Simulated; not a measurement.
Level of theory: DFT PBE, scalar-relativistic, plane waves, PAW. All cells share a 420 eV cutoff and Γ-centred k meshes spaced at most about 0.3 Å⁻¹ (about 0.25 or finer for metals, 2π included). No spin polarisation in the final relaxations.

These are static total energies at zero pressure.

Two forms of GeP₃ were relaxed alike.

A.

Space group I4/mmm (No. 139). a = 3.477 Å, b = 3.477 Å, c = 11.154 Å, α = 90.00°, β = 90.00°, γ = 90.00°
| atom | site | symmetry | x | y | z |
| --- | --- | --- | --- | --- | --- |
| Ge | 2a | 4/mmm | 0.0000 | 0.0000 | 0.0000 |
| P | 4d | -4m2 | 0.0000 | 0.5000 | 0.2500 |
| P | 2b | 4/mmm | 0.5000 | 0.5000 | 0.0000 |

B.

Space group Fm-3m (No. 225). a = 6.273 Å, b = 6.273 Å, c = 6.273 Å, α = 90.00°, β = 90.00°, γ = 90.00°
```json
{"atom": "Ge", "site": "4a", "symmetry": "m-3m", "x": "0.0000", "y": "0.0000", "z": "0.0000"}
{"atom": "P", "site": "8c", "symmetry": "-43m", "x": "0.2500", "y": "0.7500", "z": "0.7500"}
{"atom": "P", "site": "4b", "symmetry": "m-3m", "x": "0.5000", "y": "0.0000", "z": "0.0000"}
```

Task: Which form is favoured at zero pressure, and by what margin per atom?

Result: A is lower, by 46 meV/atom. A has space group I4/mmm (No. 139), 16.9 Å³/atom and no gap on its mesh; B has the BiF3 (D0_3) type, space group Fm-3m (No. 225), 15.4 Å³/atom and no gap. Counting P atoms around Ge (those within 1.25 times the shortest such distance or 1.15 times the sum of covalent radii; a plus sign parts nearer from farther groups; the shortest distance is added where it is long for a bond), A has Ge 4 and B has Ge 8+6 from 2.7 Å. A holds P–P nets (shortest 2.46 Å); in B the shortest P–P distance is 2.72 Å, near bonding range too. Even the lower one lies +0.56 eV/atom against the reference forms of the elements (uncorrected), so neither is stable at this level. In A, Ge has 4 P at 2.46 Å; P on a site of symmetry -4m2 is surrounded by 4 P at 2.46 Å; around P on a site of symmetry 4/mmm lie 4 Ge at 2.46 Å. In B, Ge is surrounded by 8 P at 2.72 Å and 6 P at 3.14 Å; P on a site of symmetry -43m is surrounded by 4 Ge at 2.72 Å, 4 P at 2.72 Å and 6 P at 3.14 Å; around P on a site of symmetry m-3m lie 8 P at 2.72 Å and 6 Ge at 3.14 Å. Both come from invented guesses. A third cell relaxed alike, in Pmma, lies 0.42 eV/atom below the lower of the two. The part of the Crystallography Open Database at hand lists GeP3 in space group No. 166, which no cell shown has.

No dispersion correction is applied, so the spacing and binding between layers, chains or molecules are poorly described (I4/mmm), and this can change margins and order among such cells. In I4/mmm, Fm-3m an odd number of electrons in the primitive cell allows no gap without spin; a larger cell or a magnetic state could open one. A magnetic state wasn't ruled out in cells without spin, among them I4/mmm, Fm-3m. Cells relaxed within their symmetry can be saddle points.

Cost: 3 of the runs behind this (PBE cell relaxation; inputs of 4 to 8 atoms) took 50 s to 21 min of wall time each, on one thread of Intel Xeon at 2.5 GHz (Skylake/Cascade Lake). Launch command: `dft run input.yaml --threads 1 --pin off --max-ram 2560MiB --backend cpu --events-out ev --progress --plain --runs-dir out`. The hosts were shared, so the times are rough. The program was a development build.
